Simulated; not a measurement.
Formation energy of CsCl-type ZrP

The computed numbers are results of PBE, scalar-relativistic (no spin polarisation) in a plane-wave PAW code at 420 eV, 10×10×10 k-mesh, Gaussian smearing of 0.05 eV; PAW files: the program's generated set soft_2.

The start was a prototype's sites filled with these elements. The Crystallography Open Database lists the compound in space group Fm-3m (rock salt), so this is a trial structure.

Symmetry: Pm-3m, No. 221, cubic system. Conventional cell: a = 3.258 Å, b = 3.258 Å, c = 3.258 Å, α = 90.00°, β = 90.00°, γ = 90.00°. Zr (site symmetry m-3m) has 8 P at 2.82 Å as nearest neighbours. P (site symmetry m-3m) is surrounded by 8 Zr at 2.82 Å. (Neighbours are counted to 15 % beyond the shortest distance.)

The elements were computed in their standard states with the same datasets, cutoff and functional. Absolute energies hang on the potentials; compare differences alone.

Energy of the relaxed cell (2 atoms, smearing extrapolated to zero): -4941.457 eV. Elements, in eV/atom: Zr -4183.837, P -755.674.

Question: What is the formation energy?

Answer: [-4941.457 − (1 × -4183.837 + 1 × -755.674)] / 2 = -0.97 eV/atom, or -94 kJ per mole of atoms.

The value is for 0 K, without zero-point energy. A negative value shows stability against the elements alone, not against other compounds or structures.

The calculation's cell holds 17 valence electrons, an odd number. Without magnetic order each band takes two, so one stays part-filled and the crystal must be a metal. (Only strong correlation, outside this picture, could make a Mott insulator of it.) A formal count (Zr⁴⁺, P³⁻) leaves 1 electron a formula unit beyond the anions' closed shells. It goes into the bands above the anion p states, which fits the metal found.

Spin polarisation wasn't tried.

Cost: the PBE single point behind this (2 atoms in its input) took 7.2 s on 2 threads of Arm Neoverse V2, with a peak memory of 0.33 GiB. Command: `dft run input.yaml --threads 2 --pin off --max-ram 2662MiB --backend cpu --events-out ev --progress --plain --runs-dir out`. The host was shared with other jobs. The program was a development build.
